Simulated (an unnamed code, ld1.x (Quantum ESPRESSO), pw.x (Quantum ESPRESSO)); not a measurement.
Sb (Z = 51): does the ultrasoft potential hold in the solid?

* Element: antimony
* Generator: ld1.x (Quantum ESPRESSO) 7.5
* Type: ultrasoft
* Functional: PBE
* Relativity: scalar-relativistic
* Frozen core: [Kr] 4d10
* Valence charge: 5
* Reference configuration: 5s2 5p3
* Partial waves: 5s (bound): rcut 1.70, rcutus 1.95 bohr; 5s channel at -0.6 Ry: rcut 1.70, rcutus 1.95 bohr; 5p (bound): rcut 2.60, rcutus 2.85 bohr; 5p channel at 0.5 Ry: rcut 2.60, rcutus 2.85 bohr; 5d channel at 0.15 Ry: rcut 2.45, rcutus 2.60 bohr
* Local potential: all-electron potential smoothed inside 2.20 bohr (lloc = -2)
* Core correction: none
* Augmentation charge: built from norm-conserving waves at rcut, not smoothed further

Atomic tests: cutoffs needed: 8 Ry and 12 Ry (the cutoffs (Ry, on a coarse ladder) from which the occupation-weighted sum of valence levels, in a spherical-Bessel basis at the reference potential, stays within 10 and 1 mRy of its value at 400 Ry); ghost test: no extra level below or beside the all-electron valence levels (s, p, d, f tested) (spherical-Bessel basis up to 400 Ry, 20 bohr box); largest excitation error: +36 meV (all-electron minus pseudo) for 5s0 5p5, out of 7 test configurations.

Crystal test: fcc Sb in pw.x 7.5, no spin, 12³ k-points, Fermi–Dirac smearing 0.01 Ry, cutoffs 40/600 Ry. The reference is all-electron LAPW (unnamed code) with the same functional, mesh and smearing; V0 and B0 come from Birch–Murnaghan fits to the pressures at five volumes. Errors are pseudo minus all-electron; Δ is the rms difference of the E(V) curves that follow from these fits, minima aligned, over ±6 % about the mean V0. Mesh and smearing are coarse, so the numbers serve the comparison and aren't converged zero-temperature values; the lattice is a test structure that the element need not adopt.

All-electron: a0 = 4.797 Å (V0 = 27.60 Å³/atom), B0 = 57.8 GPa.

How far does the potential miss the all-electron equation of state?

mean pressure error (GPa): +0.14; a0 (Å): 4.800; a0 error (%): +0.07; B0 error (%): +2.7; Δ (meV/atom): 0.8.

| V (Å³/atom) | P all-electron (GPa) | P pseudo (GPa) |
| --- | --- | --- |
| 26.216 | 3.31 | 3.57 |
| 26.906 | 1.55 | 1.73 |
| 27.596 | -0.00 | 0.13 |
| 28.286 | -1.35 | -1.28 |
| 28.976 | -2.54 | -2.50 |

At the middle volume, how do free energy and pressure move when the wave cutoff is lowered (ecutrho held at 600 Ry)?

| cutoff (Ry) | shift of F (meV/atom) | shift of P (GPa) |
| --- | --- | --- |
| 18 | +7.7 | -0.11 |
| 24 | +1.7 | -0.01 |
| 32 | +1.0 | -0.01 |

The run at the middle volume (72 k-points, 6 iterations) took about 5.6 s on one core of a shared host (Neoverse-V2, 96 threads, 742 GiB, load 43).
